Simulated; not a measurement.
Level of theory: DFT PBE, scalar-relativistic, plane waves, PAW. Settings: cutoff 420 eV, Γ-centred meshes spaced at most about 0.3 Å⁻¹, and about 0.25 Å⁻¹ or finer for metals (2π included), Gaussian smearing. No spin polarisation.

These are static total energies at zero pressure.

Question: Which of these relaxed structures of In₂SiH₂ is the lowest in energy?
1.

```
CELL_PARAMETERS angstrom
5.97425 0.00000 0.00000
0.00000 11.85455 0.00000
0.00000 0.00000 3.93362
ATOMIC_POSITIONS crystal
In 0.00000 0.35442 0.50000
In 0.50000 0.64558 0.50000
In 0.00000 0.64558 0.50000
In 0.50000 0.35442 0.50000
Si 0.25000 0.50000 0.99997
Si 0.75000 0.50000 0.00003
H 0.81285 0.00000 0.23421
H 0.68715 0.00000 0.23421
H 0.18715 0.00000 0.76579
H 0.31285 0.00000 0.76579
```

2.

```
CELL_PARAMETERS angstrom
-2.46493 2.46493 3.43017
2.46493 -2.46493 3.43017
2.46493 2.46493 -3.43017
ATOMIC_POSITIONS crystal
In 0.75000 0.25000 0.50000
In 0.25000 0.75000 0.50000
Si 0.00000 0.00000 0.00000
H 0.55589 0.55589 0.00000
H 0.44411 0.44411 0.00000
```

Answer: 2. The other, cell 1, lies 34 meV/atom higher. Forms: cell 2 I4/mmm; cell 1 Pmma. Cell 2 and cell 1 both hold H–H pairs as short as in free H₂ molecules. Both come from invented guesses. Even the lowest of the cells shown lies +0.23 eV/atom against the elements.

Weakly bound directions are ill-defined at this level, which has no dispersion term (Pmma), and this can change margins and order among such cells. With hydrogen, zero-point motion can shift such differences by 10 meV/atom or more. Cells relaxed within their symmetry can be saddle points. Some types were kept out of the candidates beforehand, so the set may lack a known form.
